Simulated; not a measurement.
Input

```yaml
crystal:
  lattice:
    - [3.3280716152, 0.0, 0.0]
    - [-1.6640358076, 2.8821945644, 0.0]
    - [0.0, 0.0, 5.2121495536]
  atoms:
    - { symbol: Sc, position: [0.3333333333, 0.6666666667, 0.25] }
    - { symbol: Sc, position: [0.6666666667, 0.3333333333, 0.75] }
hamiltonian:
  xc: r2scan
  pseudopotentials:
    kind: paw
    paw:
      Sc: "pseudopotentials/Sc.paw"
basis:
  ecutwfc: 500
  fft_grid_basis: typed
kpoints:
  mp_grid: { grid: [11, 11, 6], shift: [0, 0, 0] }
magnetization:
  spin_polarized: false
scf:
  occupations: { method: gaussian, width: 0.1 }
  lower_state_search: "off"
output:
  stress: true
```

Output

```
Engine: dft, aarch64-unknown-linux-gnu
Pseudopotentials: kind: paw
Pseudopotential: Sc, paw, valence charge 11, recommended cutoff 500 eV (meta_gga) 
Functional definition: r2SCAN
  parameter k0 = 0.174
  parameter k1 = 0.065
  parameter a1 = 4.9479
  exchange = r2scan_x(k0 = k0, k1 = k1, a1 = a1)
  correlation = r2scan_c
Crystal: 2 atoms, lattice volume = 49.996 Å³
Basis set: ecut = 500 eV, 1243 PW (Γ), exchange–correlation on 100×100×160 points (64 copies of the dense FFT grid, shifted against one another)
Bands: 15, of which v1, the nominal top of the filled ones, is band 11 counted from 1 (10 counted from 0)
Symmetry: 24 space group operations
Space group: P63/mmc (ITA 194), of the structure as read, at distance tolerance 3.7e-5 Å
k-points: 64 of 726
Non-local potential: Sc, projectors of the file, l = 0: 3, l = 1: 2, l = 2: 3, l = 3: 1
PAW form: soft (Blöchl's): semilocal exchange-correlation on the pseudo side does not see the compensation charge
PAW frozen core: Sc, regenerated for the run's functional (the file was generated under x = pbe(κ = 0.804, μ = 0.2195149727645171), c = pbe(β = 0.06672455060314922))
PAW one-centre angular grid: Sc, 590 points (default); XC on 160 Gauss nodes
Initial density: superposition of atomic densities (neutral atoms: chi_scale 0, normalization atom), corrected by the library's trained network
Initial wavefunctions: pseudopotential atomic-orbital guess
Functional: x = r2scan, c = r2scan; τ floored in thin density (d = 2e-4 eV/Å³)
SCF iter   1: F=-4281.122901 eV  HF=-4281.126071 eV  |F-HF|=3.17e-3  |Δ(HF+E_count)|=         —  Δρ=1.10e-2  dr2=6.15e-2  dr2_τ=4.93e-3  ethr=1.77e-3  ⟨swp⟩=3.1  Hψ=4367  notcnv=0
SCF iter   2: F=-4281.146875 eV  HF=-4281.154062 eV  |F-HF|=7.19e-3  |Δ(HF+E_count)|=   2.80e-2  Δρ=4.88e-3  dr2=1.39e-2  dr2_τ=3.95e-4  ethr=2.79e-4  ⟨swp⟩=3.0  Hψ=2565  notcnv=0  defer=7
SCF iter   3: F=-4281.151535 eV  HF=-4281.151379 eV  |F-HF|=1.56e-4  |Δ(HF+E_count)|=   2.68e-3  Δρ=7.33e-4  dr2=1.46e-4  dr2_τ=4.61e-5  ethr=6.31e-5  ⟨swp⟩=2.8  Hψ=2069  notcnv=0  defer=7
SCF iter   4: F=-4281.151565 eV  HF=-4281.151555 eV  |F-HF|=1.05e-5  |Δ(HF+E_count)|=   1.76e-4  Δρ=1.77e-4  dr2=8.35e-6  dr2_τ=7.65e-7  ethr=6.64e-7  ⟨swp⟩=2.4  Hψ=1863  notcnv=0  defer=7
SCF iter   5: F=-4281.151566 eV  HF=-4281.151566 eV  |F-HF|=2.21e-7  |Δ(HF+E_count)|=   1.10e-5  Δρ=2.60e-5  dr2=1.42e-7  dr2_τ=2.02e-8  ethr=3.79e-8  ⟨swp⟩=3.0  Hψ=1584  notcnv=0  defer=7
SCF iter   6: F=-4281.151566 eV  HF=-4281.151566 eV  |F-HF|=3.88e-9  |Δ(HF+E_count)|=   2.42e-7  Δρ=3.31e-6  dr2=5.33e-9  dr2_τ=3.59e-10  ethr=4.55e-10  ⟨swp⟩=4.0  Hψ=2821  notcnv=0
SCF 1 converged in 6 iterations: F = -4281.151566 eV  dr2 = 5.33e-9
SCF converged after 6 iterations
Free energy (F): -4281.151566 eV
Harris-Foulkes:  -4281.151566 eV  (|F-HF|=3.88e-9)
Internal energy: -4281.131511 eV  (E = F + TS)
E sigma→0 (E₀):  -4281.141539 eV
Entropy (-TS):   -0.020055 eV (-10.027 meV/atom)
Fermi energy:    9.122820 eV
--- Per-component energies (eV) ---
  E_band       = -363.868017
  E_kinetic    = 519.693386
  E_local      = -1690.746484  (includes V_loc(G=0)·N_el)
  E_nonlocal   = 163.547156
  E_hartree    = 574.826245
  E_xc         = -199.587324
  E_vxc        = -282.077455  (∫ρ·V_xc dr)
  E_paw        = -1927.777661  (= ΣΔE_a)
  E_vpaw       = -242.546634  (= ΣTr[D̂ρ^β])
  E_aug_tail   = 0.000010  (compensation charges beyond the density's cutoff)
  E_vtau       = 18.606049  (kinetic-family band-sum trace: ∫τ·v_τ [+ j·A + Jᵃ·Aᵃ] dr)
  E_ewald      = -1720.609856
  E_core_change = -0.476984  (= ΣΔE_core)
  E_smearing   = -0.020055  (= −TS)
  E_closure    = 0.000000  (closes the sum)
  Σ components = -4281.151566   (vs F -4281.151566, Δ=0.00e0)
--- Stress (GPa, compression-positive) ---
       -0.083260       0.000000       0.000000
        0.000000      -0.083260      -0.000000
        0.000000      -0.000000      -0.382445
  P = ⅓ Tr σ = -0.1830 GPa (-1.830 kbar)
```

Command:

```sh
dft run input.yaml --threads 2 --pin off --max-ram 5120MiB --backend cpu --events-out ev --progress --plain --runs-dir out
```

On 2 threads of Arm Neoverse V2 (shared host) this took about 2.8 s of wall time and 5.3 s of CPU time, with 0.45 GiB at the peak.
